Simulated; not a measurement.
Computed with an electronic-structure code, DFT PBE, scalar-relativistic, plane waves, PAW. Cutoff 420 eV, Γ-centred meshes of about 0.25 Å⁻¹ or finer for metals and 0.3 Å⁻¹ for insulators (2π included), Gaussian smearing. No spin polarisation.

These relaxed cells of Al₃BP₄ all derive from the zinc-blende structure, more or less distorted, and differ in how Al and B are arranged on its sites.

Cell 1.

Space group P-43m (No. 215). a = 5.277 Å, b = 5.277 Å, c = 5.277 Å, α = 90.00°, β = 90.00°, γ = 90.00°
```json
{"atom": "Al", "site": "3c", "symmetry": "-42.m", "x": "0.0000", "y": "0.5000", "z": "0.5000"}
{"atom": "B", "site": "1a", "symmetry": "-43m", "x": "0.0000", "y": "0.0000", "z": "0.0000"}
{"atom": "P", "site": "4e", "symmetry": ".3m", "x": "0.7741", "y": "0.7741", "z": "0.2259"}
```

Cell 2.

Space group Pmm2 (No. 25). a = 3.688 Å, b = 7.475 Å, c = 5.332 Å, α = 90.00°, β = 90.00°, γ = 90.00°
```csv
atom,site,symmetry,x,y,z
Al,2g,m..,0.0000,0.2694,0.0018
Al,1c,mm2,0.5000,0.0000,0.4981
B,1d,mm2,0.5000,0.5000,0.5102
P,2h,m..,0.5000,0.2798,0.7273
P,1a,mm2,0.0000,0.0000,0.2271
P,1b,mm2,0.0000,0.5000,0.3063
```

Cell 3.

Space group P-4m2 (No. 115). a = 3.689 Å, b = 3.689 Å, c = 10.842 Å, α = 90.00°, β = 90.00°, γ = 90.00°
```json
{"atom": "Al", "site": "2f", "symmetry": "2mm.", "x": "0.5000", "y": "0.5000", "z": "0.7663"}
{"atom": "Al", "site": "1d", "symmetry": "-4m2", "x": "0.0000", "y": "0.0000", "z": "0.5000"}
{"atom": "B", "site": "1a", "symmetry": "-4m2", "x": "0.0000", "y": "0.0000", "z": "0.0000"}
{"atom": "P", "site": "2g", "symmetry": "2mm.", "x": "0.0000", "y": "0.5000", "z": "0.0986"}
{"atom": "P", "site": "2g", "symmetry": "2mm.", "x": "0.0000", "y": "0.5000", "z": "0.6333"}
```

Cell 4.

Space group I-42m (No. 121). a = 5.283 Å, b = 5.283 Å, c = 10.474 Å, α = 90.00°, β = 90.00°, γ = 90.00°
| atom | site | symmetry | x | y | z |
| --- | --- | --- | --- | --- | --- |
| Al | 4d | -4.. | 0.5000 | 0.0000 | 0.2500 |
| Al | 2b | -42m | 0.5000 | 0.5000 | 0.0000 |
| B | 2a | -42m | 0.0000 | 0.0000 | 0.0000 |
| P | 8i | ..m | 0.7187 | 0.7187 | 0.3861 |

Question: Which ordering is lowest in energy, and how far above it lie the others?

Answer: Cell 4 (I-42m) is lowest; cell 2 (Pmm2) lies 33 meV/atom higher, cell 1 (P-43m) lies 47 meV/atom higher and cell 3 (P-4m2) lies 70 meV/atom higher. Cell 4, 18.3 Å³/atom, gap 1.14 eV on its mesh: Al on a site of symmetry -4 is surrounded by 4 P at 2.36 Å; around Al on a site of symmetry -42m lie 4 P at 2.42 Å; around B lie 4 P at 2.02 Å; P is surrounded by 1 B at 2.02 Å and 3 Al at 2.36–2.42 Å. Cell 2, 18.4 Å³/atom, gap 0.99 eV on its mesh: Al on a site of symmetry m is surrounded by 4 P at 2.34–2.37 Å; around Al on a site of symmetry mm2 lie 4 P at 2.34–2.42 Å; B is surrounded by 2 P at 2.01 Å and 2 P at 2.14 Å; P on a site of symmetry m has 1 B at 2.01 Å and 3 Al at 2.36–2.42 Å; 2 more sites not described. Cell 1, 18.4 Å³/atom, gap 1.04 eV on its mesh: around Al lie 4 P at 2.37 Å; B is surrounded by 4 P at 2.06 Å; P has 1 B at 2.06 Å and 3 Al at 2.37 Å. Cell 3, 18.4 Å³/atom, gap 0.97 eV on its mesh: Al on a site of symmetry 2mm is surrounded by 4 P at 2.34–2.36 Å; Al on a site of symmetry -4m2 has 4 P at 2.34 Å; B is surrounded by 4 P at 2.13 Å; P on its first site has 2 B at 2.13 Å and 2 Al at 2.36 Å; 1 more site not described. Another cell of the search lies lower still, by 8 meV/atom.

Kohn–Sham gaps at this level usually fall short of measured ones. With atoms moved at random, cell 2 and cell 4 came back. Cell 1 and cell 3 had no clear such test and can be saddle points. Other orderings may lie lower. Some candidate types were left out of the draw beforehand, so a known form may be missing.

Timing: 5 of the runs behind this (PBE cell relaxation; inputs of 8 to 16 atoms) needed 17 to 83 s of wall time each (median 38 s), on one thread of Intel Xeon 6975P-C (Granite Rapids). Launch command: `dft run input.yaml --threads 1 --pin off --max-ram 2560MiB --backend cpu --events-out ev --progress --plain --runs-dir out`. The hosts were shared, so the times are rough. The program was a development build.
